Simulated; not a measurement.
Zone-centre phonons of HgTe: input and output

The calculation used an electronic-structure code, DFT PBE0, scalar-relativistic, plane waves, PAW.

Launched with:
```bash
dft run input.yaml --threads 4 --pin off --max-ram 12288MiB --backend cpu --events-out ev --progress --plain --runs-dir out
```

Input (bare energies are in eV):
```yaml
crystal:
  lattice:
    - [0.0, 3.0327, 3.0327]
    - [3.0327, 0.0, 3.0327]
    - [3.0327, 3.0327, 0.0]
  atoms:
    - { symbol: Hg, position: [0.0, 0.0, 0.0] }
    - { symbol: Te, position: [0.5, 0.5, 0.5] }
basis:
  ecutwfc: 420
kpoints:
  mp_grid: { grid: [10, 10, 10] }
hamiltonian:
  xc: pbe0
scf:
  occupations: { method: fermi_dirac, width: 0.15 }
output:
  eigenvalues: true
phonons:
  method: fd
  eigenvectors: true
  amplitude: 0.01
  supercell: [1, 1, 1]
```

The end of the output:
```
--- Phonons: 2 displaced members + reference (amplitude 0.01 Å, Σ member SCF iterations 28) ---
  symmetry images taken by strict's conditions (phonons.symmetry_images: auto; settled by no image being taken that strict refuses)
  ASR residual: 2.605e-4 → 0.000e0 eV/Å²; symmetrization residual: 9.798e-6 eV/Å²
  largest component of a force at the reference: 4.9e-30 eV/Å
  ASR residual per site (eV/Å²): 2.60e-4 5.72e-5
  Γ frequencies (cm⁻¹): 0.00 0.00 0.00 74.00 74.00 74.00
  density of states and harmonic sums: on the 18×18×18 q-mesh, interpolated from the force constants of a 1×1×1 supercell (no non-analytic term)
  largest difference from the sums on the solved wave vectors: F 7.95e-1 eV, S 1.05e-3 and C_V 2.58e-4 eV/K
  zero-point energy: 0.018859 eV/cell skipped modes (ω ≤ 0): 3   left out of the sums: 8.57e-5 of the cell's modes: C_V's classical limit lies that fraction below 3 k_B per atom; for a crystal, a wire or a layer, F and S can be off by ...
```

Time: 3.4 min on 4 threads of AMD EPYC 7R43 64-Core Processor (Zen 3) (shared host), peak memory 7.7 GiB.

The cell is the ideal cubic rocksalt prototype; this isn't the usual structure of the compound. In a metal, frequencies and elastic constants depend on the k mesh and the smearing, soft modes and shear constants most. Spin–orbit coupling is left out, which matters for heavy elements.